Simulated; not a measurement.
# CuO: the cost of one run

Computed with an electronic-structure code (reference: DFT PBE, plane waves, PAW, scalar-relativistic, collinear spin, unless a step's input says otherwise).

1 further run of the same task is left out (it didn't finish).

**1. Starting point**

Symmetry: F-43m, No. 216, cubic system. Conventional cell: a = 4.501 Å, b = 4.501 Å, c = 4.501 Å, α = 90.00°, β = 90.00°, γ = 90.00°. Cu (site symmetry -43m) has 4 O at 1.95 Å as nearest neighbours. O (site symmetry -43m) is surrounded by 4 Cu at 1.95 Å.

Structure file:

```
CELL_PARAMETERS angstrom
0.00000 2.25063 2.25063
2.25063 0.00000 2.25063
2.25063 2.25063 0.00000
ATOMIC_POSITIONS crystal
Cu 0.00000 0.00000 0.00000
O 0.25000 0.25000 0.25000
```

**2. The reference run**

input.yaml reads:

```yaml
crystal:
  lattice:
    - [0.0, 2.25062572, 2.25062572]
    - [2.25062572, 0.0, 2.25062572]
    - [2.25062572, 2.25062572, 0.0]
  atoms:
    - { symbol: Cu, position: [0.0, 0.0, 0.0] }
    - { symbol: O, position: [0.25, 0.25, 0.25] }
kpoints:
  mp_grid: { grid: [7, 7, 7], shift: [0, 0, 0] }
magnetization:
  spin_polarized: true
scf:
  occupations: { method: fermi_dirac, width: 0.0862 }
hamiltonian:
  pseudopotentials: { kind: paw }
  xc: pbe
basis:
  ecutwfc: 420
output:
  forces: true
  stress: true
  eigenvalues: true
```

Run with:

```console
$ dft run input.yaml --threads 1 --pin off --max-ram 2560MiB --backend cpu --events-out ev --progress --plain --runs-dir out
```

Q: Estimate wall time and peak memory on 1 thread of Intel Xeon 6975P-C (Granite Rapids), shared host.

About 1.3 s, with a peak of 0.33 GiB.
